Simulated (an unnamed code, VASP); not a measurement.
# Two plane-wave programs on MoSe2

```
Mo Se
1.0
     3.30258    0.00000    0.00000
    -1.65129    2.86012    0.00000
     0.00000    0.00000   44.29545
Mo Se
2 4
Direct
  0.33333 0.66667 0.23536
  0.00000 0.00000 0.39675
  0.66667 0.33333 0.27281
  0.66667 0.33333 0.19795
  0.66667 0.33333 0.43417
  0.66667 0.33333 0.35931
```

Alike in both runs: task single point; functional r2SCAN; k mesh 6 × 6 × 1; no spin polarisation.

|  | VASP | unnamed code |
| --- | --- | --- |
| version | VASP 6.6.1 | unnamed code |
| potentials or method | VASP PAW PBE potentials, release 64 (Mo_sv, Se) | plane waves, PAW |
| plane-wave cutoff (eV) | 520 | 500 |
| occupations | gaussian, width 0.01 eV | fixed |
| valence electrons in the cell | 52 | 92 |

|  | VASP | unnamed code | unnamed code less VASP |
| --- | --- | --- | --- |
| gap on the k mesh at the Fermi level (eV) | 1.56 | 1.57 | +0.002 |

The two sets of potentials don't hold the same shells in valence.

Caveats: the PAW data sets were made with another functional, which shifts forces and pressure a little (VASP). r2SCAN opens gaps a little over a GGA but as a rule still falls short of measured ones.

Cost of the runs:

|  | VASP | unnamed code |
| --- | --- | --- |
| wall time | not given | 127 s |
| run on | 1 core | 4 threads |
| processor | Intel Xeon 6975P-C (Granite Rapids) | Intel Xeon Platinum 8259CL (Skylake/Cascade Lake) |
| launch command | `mpirun -np 1 vasp_std > vasp.out` | `dft run input.yaml --threads 4 --pin off --max-ram 5529MiB --backend cpu --events-out ev --progress --plain --runs-dir out` |

Each time is that of a single run on a host shared with other jobs, which can slow it. A run may also have computed things that aren't shown. The unnamed code was a development build. These times show the scale of the cost.
